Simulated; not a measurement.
Computed with an electronic-structure code, DFT PBE, scalar-relativistic, plane waves, PAW. Settings: cutoff 420 eV, Γ-centred meshes spaced at most about 0.3 Å⁻¹, and about 0.25 Å⁻¹ or finer for metals (2π included), Gaussian smearing. No spin polarisation in the final relaxations.

Temperature and zero-point effects are left out.

Two relaxed structures of CdTeSe₃:

A.

Space group P4/mmm (No. 123). a = 5.333 Å, b = 5.333 Å, c = 5.613 Å, α = 90.00°, β = 90.00°, γ = 90.00°
```
atom  site  symmetry       x       y       z
  Cd    1b     4/mmm  0.0000  0.0000  0.5000
  Te    1a     4/mmm  0.0000  0.0000  0.0000
  Se    2f      mmm.  0.0000  0.5000  0.0000
  Se    1d     4/mmm  0.5000  0.5000  0.5000
```

B.

Space group R32:H (No. 155). a = 7.040 Å, b = 7.040 Å, c = 10.666 Å, α = 90.00°, β = 90.00°, γ = 120.00°
```
atom  site  symmetry       x       y       z
  Cd    3a        32  0.0000  0.0000  0.0000
  Te    3b        32  0.3333  0.6667  0.1667
  Se    9d        .2  0.2919  0.3333  0.3333
```

Problem. Which form is favoured at zero pressure, and by what margin per atom?

Solution. B is lower, by 0.57 eV/atom. A has space group P4/mmm (No. 123), 31.9 Å³/atom and no gap on its mesh; B has space group R32 (No. 155), 30.5 Å³/atom and no gap. The shortest distance is 2.67 Å (Te–Se) in A and 2.64 Å (Cd–Se) in B. The denser one is the lower, and pressure would at first widen the difference. Even the lower one lies +0.06 eV/atom against the reference forms of the elements (uncorrected), so neither is stable at this level. In A, Cd is surrounded by 2 Te at 2.81 Å and 12 Se at 3.77–3.87 Å; Te has 4 Se at 2.67 Å and 2 Cd at 2.81 Å; Se on a site of symmetry mmm is surrounded by 2 Te at 2.67 Å, 8 Se at 3.77–3.87 Å and 4 Cd at 3.87 Å; 1 more site not described. In B, Cd is surrounded by 3 Se at 2.64 Å; Te has 6 Se at 2.84 Å; around Se lie 1 Cd at 2.64 Å and 2 Te at 2.84 Å. Both come from invented guesses. A third cell relaxed alike, in P4mm, lies 37 meV/atom below the lower of the two.

These runs have no spin–orbit coupling, which can matter for Te. A magnetic state wasn't ruled out in cells without spin, among them P4/mmm. Cells relaxed within their symmetry can be saddle points.

Run times: 3 of the runs behind this (PBE cell relaxation; inputs of 5 atoms) took 1.7 to 7.4 min of wall time each, on one thread of Arm Neoverse V1. Launch command: `dft run input.yaml --threads 1 --pin off --max-ram 2560MiB --backend cpu --events-out ev --progress --plain --runs-dir out`. The hosts were shared with other jobs. The program was a development build.
